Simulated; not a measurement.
# GePd at a changed volume: Quadrupolar parameters

The cell is a COD entry, relaxed with PBE at fixed cell and then changed (volume scaled by 1.06, ions relaxed).

```
Ge Pd
1.0
     5.89540    0.00000    0.00000
     0.00000    3.54927    0.00000
     0.00000    0.00000    6.38176
Ge Pd
4 4
Cartesian
  4.7929 2.6620 3.6772
  1.1025 0.8873 2.7045
  4.0502 0.8873 0.4864
  1.8452 2.6620 5.8954
  5.8737 2.6620 1.2186
  0.0217 0.8873 5.1632
  2.9694 0.8873 4.4095
  2.9260 2.6620 1.9723
```

Sites (sets of like atoms) are named by element and the number of their first atom in this list.

All values are calculated (DFT, PBE, plane waves and PAW, scalar-relativistic, 420 eV cutoff, Γ-centred 8×13×8 k-points, Fermi–Dirac smearing 0.05 eV), not measured.

V_zz is the principal component of the electric field gradient with the largest magnitude, η = (V_xx − V_yy)/V_zz and C_Q = eQV_zz/h. Directions are in the Cartesian axes of the cell vectors above, for the atom listed; none is given where the gradient is under 0.02 or η is above 0.95.

```json
{"site": "Ge", "first atom": "1", "first shell": "6 Pd at 2.53–2.69 Å, 2 Ge at 2.99 Å", "V_zz (10²¹ V/m²)": "-6.32", "η": "0.21", "direction of V_zz (x, y, z)": "0.73 0.00 0.68"}
{"site": "Pd", "first atom": "5", "first shell": "6 Ge at 2.53–2.69 Å, 4 Pd at 3.02–3.04 Å", "V_zz (10²¹ V/m²)": "1.86", "η": "0.44", "direction of V_zz (x, y, z)": "0.00 1.00 0.00"}
```

The run finds no gap above 0.1 eV (a metal, or nearly one), so the gradients can move by 10 % or more with the k-mesh. Without spin–orbit coupling (the program notes it for Pd) the gradients can shift by some per cent, and by up to a factor of two, as the program warns. With these PAW files V_zz is typically within 2 to 3 % of all-electron values, but misses above 10 % occur on Pd.

The relaxation (3 steps) took 4.3 min of wall time (4.3 min of CPU time) and 1.6 GiB at its peak, on 1 thread of Intel Xeon Platinum 8488C (Sapphire Rapids) (x86_64; 16 cores open to the job, memory cap 3.0 GiB, no GPU), a shared host with a load of 0.4 a core.
